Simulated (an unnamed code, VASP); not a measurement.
## Two plane-wave programs on ZrS2

```
Zr S
1.0
    -3.29474    3.12539    3.08558
     3.29474   -3.12539    3.08558
     3.29474    3.12539   -3.08558
Zr S
2 4
Direct
  0.41977 0.16977 0.25000
  0.58023 0.83023 0.75000
  0.00000 0.74480 0.74480
  0.50000 0.74480 0.24480
  0.00000 0.25520 0.25520
  0.50000 0.25520 0.75520
```

Alike in both runs: functional PBE; k mesh 4 × 4 × 4; occupations gaussian, width 0.1 eV; no spin polarisation.

The unnamed code relaxed the structure, and its values are those at the end. VASP's run is a single point on that final structure, the one shown.

```csv
,VASP,unnamed code
version,VASP 6.6.1,unnamed code
potentials or method,"VASP PAW PBE potentials, release 64 (Zr_sv, S)","scalar-relativistic, plane waves, PAW"
plane-wave cutoff (eV),520,420
valence electrons in the cell,48,48
```

```csv
,VASP,unnamed code,unnamed code less VASP
gap on the k mesh at the Fermi level (eV),none,none,-
pressure (GPa),0.1,0.1,+0.04
rms of the force components (eV/Å),0.011,0.012,+0.0012
```

A gap of «none» marks a metal or a gap that the smearing closes. With one functional, cell and mesh, what is left measures potentials, basis and numerics.

Cost of the runs:

|  | unnamed code | VASP |
| --- | --- | --- |
| wall time | 168 s | not given |
| run on | 1 thread | 1 core |
| processor | not recorded | Intel Xeon Platinum 8259CL (Skylake/Cascade Lake) |
| launch command | `dft run input.yaml --threads 1 --pin off --max-ram 2560MiB --backend cpu --events-out ev --progress --plain --runs-dir out` | `mpirun -np 1 vasp_std > vasp.out` |

Each time is that of a single run on a shared host, so it is rough. The unnamed code's time covers its whole relaxation, of 11 steps. The unnamed code was a development build.
